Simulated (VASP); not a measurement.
# CaS (P6_3/mmc) in VASP: optical spectrum with HSE06

Aim: the optical spectrum of CaS with HSE06.

Program: VASP 6.6.1. These are calculated values, not measurements. Logs are shortened: lines on timing, memory, paths and dates and some standing lists are left out, and cuts for length are marked.

## (1) The crystal as given

The structure is hexagonal, space group P6_3/mmc (No. 194). Conventional cell: a = 3.972 Å, b = 3.972 Å, c = 6.922 Å, α = 90.00°, β = 90.00°, γ = 120.00°. Ca (site symmetry -3m) is surrounded by 6 S at 2.87 Å. S (site symmetry -6m2) has 6 Ca at 2.87 Å as nearest neighbours.

The cell was built by a generator and needn't be a form met in nature.

## (2) Optical spectrum, HSE06

POSCAR reads:

```
CaS
1.0
    3.9718100000      0.0000000000      0.0000000000
   -1.9859100000      3.4396900000      0.0000000000
    0.0000000000      0.0000000000      6.9218600000
Ca S
2 2
Direct
    0.0000000000      0.0000000000      0.0000000000
    0.0000000000      0.0000000000      0.5000000000
    0.3333300000      0.6666700000      0.7500000000
    0.6666700000      0.3333300000      0.2500000000
```

INCAR.step1 reads:

```
ALGO = Normal ; EDIFF = 1E-5
ENCUT = 520 ; GGA = PE
ISIF = 2 ; ISMEAR = -5
LASPH = True ; LCHARG = False
LREAL = False ; LWAVE = True
NBANDS = 64 ; NELM = 60
PREC = Accurate ; SIGMA = 0.05
```

INCAR.step2 reads:

```
ALGO = Normal ; CSHIFT = 0.05
EDIFF = 1E-6 ; ENCUT = 520
GGA = PE ; HFSCREEN = 0.2
ISIF = 2 ; ISMEAR = -5
ISTART = 1 ; LASPH = True
LCHARG = False ; LHFCALC = True
LOPTICS = True ; LREAL = False
LWAVE = False ; NBANDS = 64
NEDOS = 1000 ; NELM = 60
PREC = Accurate ; PRECFOCK = Fast
SIGMA = 0.05
```

KPOINTS reads:

```
k-points
0
Gamma
  4 4 3
```

Potentials or basis: VASP PAW PBE potentials, release 64 (Ca_sv, S).

On the command line:

```sh
cat potpaw_PBE.64/Ca_sv/POTCAR potpaw_PBE.64/S/POTCAR > POTCAR
cp INCAR.step1 INCAR
mpirun -np 1 vasp_std > vasp.out
cp INCAR.step2 INCAR
mpirun -np 1 vasp_std > vasp.out
```

OUTCAR:

```text
EDIFF = 1E-6
   ENCUT = 520
   GGA = PE
   HFSCREEN = 0.2
   ISIF = 2
   ISMEAR = -5
   ISTART = 1
   LASPH = True
   LHFCALC = True
   LREAL = False
   NELM = 60
   PREC = Accurate
   PRECFOCK = Fast

 ion  position               nearest neighbor table
   1  0.000  0.000  0.000-   3 2.87   4 2.87   4 2.87   3 2.87   4 2.87   3 2.87
   2  0.000  0.000  0.500-   3 2.87   4 2.87   4 2.87   3 2.87   4 2.87   3 2.87
   3  0.333  0.667  0.750-   1 2.87   2 2.87   1 2.87   2 2.87   1 2.87   2 2.87
   4  0.667  0.333  0.250-   1 2.87   2 2.87   1 2.87   2 2.87   1 2.87   2 2.87

  LATTYP: Found a hexagonal cell.
 ALAT       =     3.9718100000
 C/A-ratio  =     1.7427470095

  Lattice vectors:

 A1 = (   3.9718100000,   0.0000000000,   0.0000000000)
 A2 = (  -1.9859100000,   3.4396900000,   0.0000000000)
 A3 = (   0.0000000000,   0.0000000000,   6.9218600000)

Analysis of symmetry for initial positions (statically):
=====================================================================
 Subroutine PRICEL returns:
 Original cell was already a primitive cell.

 Routine SETGRP: Setting up the symmetry group for a
 hexagonal supercell.

 Subroutine GETGRP returns: Found  8 space group operations
 (whereof  4 operations were pure point group operations)
 out of a pool of 24 trial point group operations.

The static configuration has the point symmetry C_2h.
 The point group associated with its full space group is D_2h.

Analysis of symmetry for dynamics (positions and initial velocities):
=====================================================================
 Subroutine PRICEL returns:
 Original cell was already a primitive cell.

 Routine SETGRP: Setting up the symmetry group for a
 hexagonal supercell.
[... 610 lines left out ...]

 VOLUME and BASIS-vectors are now :
 -----------------------------------------------------------------------------
  energy-cutoff  :      520.00
  volume of cell :       94.57
      direct lattice vectors                 reciprocal lattice vectors
     3.971810000  0.000000000  0.000000000     0.251774380  0.145362303  0.000000000
    -1.985910000  3.439690000  0.000000000     0.000000000  0.290723873  0.000000000
     0.000000000  0.000000000  6.921860000     0.000000000  0.000000000  0.144469839

 POSITION                                       TOTAL-FORCE (eV/Angst)
 -----------------------------------------------------------------------------------
      0.00000      0.00000      0.00000         0.000000     -0.000000      0.000000
      0.00000      0.00000      3.46093         0.000000     -0.000000      0.000000
     -0.00002      2.29314      5.19139         0.000075     -0.000043     -0.000000
      1.98592      1.14655      1.73046        -0.000075      0.000043      0.000000
 -----------------------------------------------------------------------------------
    total drift:                               -0.000000     -0.000001      0.000000

  FREE ENERGIE OF THE ION-ELECTRON SYSTEM (eV)
  ---------------------------------------------------
  free  energy   TOTEN  =       -22.9771749372 eV

  energy  without entropy=      -22.9771749372  energy(sigma->0) =      -22.97717494

 electrical conductivity sigma (Mega S m-1) (frequency dependency in vasprun.xml)
  --------------------------------------------------------------------------------------
       0.000       0.000       0.000
       0.000       0.000       0.000
       0.000       0.000       0.000

  frequency dependent IMAGINARY DIELECTRIC FUNCTION (independent particle, no local field effects) density-density
     E(ev)      X         Y         Z        XY        YZ        ZX
  --------------------------------------------------------------------------------------------------------------
     0.00000     0.00000     0.00000     0.00000     0.00000     0.00000     0.00000
     0.89012     0.00000     0.00000     0.00000     0.00000     0.00000     0.00000
     1.78023     0.00000     0.00000     0.00000     0.00000     0.00000     0.00000
     2.67035     0.00000     0.00000     0.00000     0.00000     0.00000     0.00000
     3.56047     0.00000     0.00000     0.00000     0.00000     0.00000     0.00000
     4.45059     0.29911     0.32873     0.07790     0.02565     0.00000    -0.00000
[... 92 lines left out ...]
    87.23147     0.00000     0.00000     0.00000     0.00000     0.00000     0.00000
    88.12159     0.00000     0.00000     0.00000     0.00000     0.00000     0.00000

  frequency dependent      REAL DIELECTRIC FUNCTION (independent particle, no local field effects) density-density
     E(ev)        X           Y           Z          XY          YZ          ZX
  --------------------------------------------------------------------------------------------------------------
     0.00000     4.49905     4.51199     4.60566     0.01119     0.00000    -0.00000
     0.89012     4.55063     4.56408     4.65744     0.01164     0.00000    -0.00000
     1.78023     4.71862     4.73386     4.82492     0.01318     0.00000    -0.00000
     2.67035     5.05489     5.07420     5.15413     0.01672     0.00000    -0.00000
     3.56047     5.71987     5.74965     5.77439     0.02578     0.00000    -0.00000
     4.45059     7.49842     7.56807     7.21223     0.06030     0.00000    -0.00000
[... 92 lines left out ...]
    87.23147     0.93858     0.93859     0.93890     0.00001     0.00000     0.00000
    88.12159     0.93992     0.93993     0.94024     0.00001     0.00000     0.00000

  frequency dependent IMAGINARY DIELECTRIC FUNCTION (independent particle, no local field effects) current-current
     E(ev)      X         Y         Z        XY        YZ        ZX
  --------------------------------------------------------------------------------------------------------------
     0.00000     0.00000     0.00000     0.00000     0.00000     0.00000     0.00000
     0.89012     0.00000     0.00000     0.00000     0.00000     0.00000     0.00000
     1.78023     0.00000     0.00000     0.00000     0.00000     0.00000     0.00000
     2.67035     0.00000     0.00000     0.00000     0.00000     0.00000     0.00000
     3.56047     0.00000     0.00000     0.00000     0.00000     0.00000     0.00000
     4.45059     0.36057     0.40035     0.09976     0.03445     0.00000    -0.00000
[... 92 lines left out ...]
    87.23147     0.00000     0.00000     0.00000     0.00000     0.00000     0.00000
    88.12159     0.00000     0.00000     0.00000     0.00000     0.00000     0.00000

  frequency dependent      REAL DIELECTRIC FUNCTION (independent particle, no local field effects) current-current
     E(ev)        X           Y           Z          XY          YZ          ZX
  --------------------------------------------------------------------------------------------------------------
     0.00000     4.38216     4.40260     4.60988     0.01770     0.00000     0.00000
     0.89012     4.43092     4.45203     4.66138     0.01827     0.00000     0.00000
     1.78023     4.59129     4.61468     4.82968     0.02025     0.00000     0.00000
     2.67035     4.91227     4.94077     5.16069     0.02467     0.00000     0.00000
     3.56047     5.54854     5.58978     5.78516     0.03570     0.00000     0.00000
     4.45059     7.23653     7.32102     7.22438     0.07316    -0.00000     0.00000
[... 92 lines left out ...]
    87.23147     0.93937     0.93934     0.93900    -0.00002    -0.00000    -0.00000
    88.12159     0.94070     0.94067     0.94034    -0.00002    -0.00000    -0.00000
```

OSZICAR.step1:

```text
N       E                     dE             d eps       ncg     rms          rms(c)
DAV:   1     0.308093479199E+03    0.30809E+03   -0.12084E+04  1792   0.471E+02
DAV:   2    -0.728340841651E+00   -0.30882E+03   -0.28203E+03  2000   0.171E+02
DAV:   3    -0.198517042901E+02   -0.19123E+02   -0.18638E+02  2432   0.407E+01
DAV:   4    -0.208901837252E+02   -0.10385E+01   -0.10315E+01  2496   0.645E+00
DAV:   5    -0.209025989618E+02   -0.12415E-01   -0.12415E-01  2104   0.700E-01    0.708E+00
DAV:   6    -0.203624715642E+02    0.54013E+00   -0.13742E-01  2232   0.155E+00    0.447E+00
DAV:   7    -0.203467786957E+02    0.15693E-01   -0.16876E-01  2296   0.109E+00    0.252E+00
DAV:   8    -0.203603331669E+02   -0.13554E-01   -0.30298E-02  2216   0.593E-01    0.940E-01
DAV:   9    -0.203577126619E+02    0.26205E-02   -0.24685E-03  2112   0.234E-01    0.105E-01
DAV:  10    -0.203583757932E+02   -0.66313E-03   -0.29335E-04  2000   0.539E-02    0.378E-02
DAV:  11    -0.203584788598E+02   -0.10307E-03   -0.11046E-04  2184   0.284E-02    0.365E-02
DAV:  12    -0.203584826494E+02   -0.37896E-05   -0.44526E-06  1944   0.832E-03
   1 F= -.20358483E+02 E0= -.20358483E+02  d E =0.000000E+00
```

Wall time 42 min (1 thread of Intel Xeon Platinum 8559C (Emerald Rapids), shared host); peak memory 0.38 GiB.

Results:

* Free energy: -22.9772 eV
* Pressure: -0.3 GPa
* Band gap on the k mesh: 3.70 eV, indirect (least direct gap 4.01 eV)

Stress tensor (GPa, compression positive):
```
-0.25 -0.01  0.00
-0.01 -0.26  0.00
 0.00  0.00 -0.38
```

Levels at points of the mesh, in eV from the valence-band top:
```tsv
k point	band 13	band 14	band 15	band 16	band 17	band 18	band 19	band 20
(0.00, 0.00, 0.00)	-1.07	-0.37	0.00	0.00	4.01	5.01	5.63	5.63
(0.50, 0.00, 0.00)	-1.78	-1.67	-1.25	-0.84	3.70	5.41	6.80	7.23
(0.50, 0.50, 0.00)	-1.78	-1.67	-1.25	-0.84	3.70	5.41	6.80	7.23
```

Dielectric function (mean over the directions given):
| energy (eV) | real part | imaginary part |
| --- | --- | --- |
| 0.27 | 4.54 | 0.00 |
| 1.25 | 4.64 | 0.00 |
| 2.31 | 4.93 | 0.00 |
| 3.29 | 5.50 | 0.00 |
| 4.36 | 7.17 | 0.15 |
| 5.43 | 8.28 | 4.14 |
| 6.41 | 6.61 | 9.50 |
| 7.48 | 2.27 | 7.37 |
| 8.55 | -0.21 | 6.21 |
| 9.52 | -1.18 | 3.60 |
| 10.59 | -1.24 | 2.72 |
| 11.57 | 0.31 | 1.71 |
| 12.64 | 0.24 | 1.70 |
| 13.71 | -1.14 | 1.70 |
| 14.69 | -0.69 | 0.95 |
| 15.76 | -0.16 | 0.38 |
| 16.82 | 0.02 | 0.52 |
| 17.80 | 0.10 | 0.53 |
| 18.87 | 0.30 | 0.35 |
| 19.94 | 0.32 | 0.41 |

Caveat: the k mesh is coarse (spacing up to 0.46 Å⁻¹), so the values aren't converged, least of all with exact exchange; spectra need much finer meshes, so this one isn't converged; independent-particle spectra lack excitons; the PAW data sets were made with another functional, which shifts forces and pressure a little; an odd mesh through Γ misses points on the zone boundary, where band edges often lie.

## (3) The reference run

An earlier run on the cell as given: functional PBE; potentials or basis VASP PAW PBE potentials, release 64 (Ca_sv, S); cutoff 520 eV; k mesh 8 × 8 × 4; occupations fermi-dirac, width 0.05 eV; no spin polarisation.

- Pressure: 0.1 GPa
- Band gap on the k mesh: 2.57 eV, indirect (least direct gap 2.79 eV)
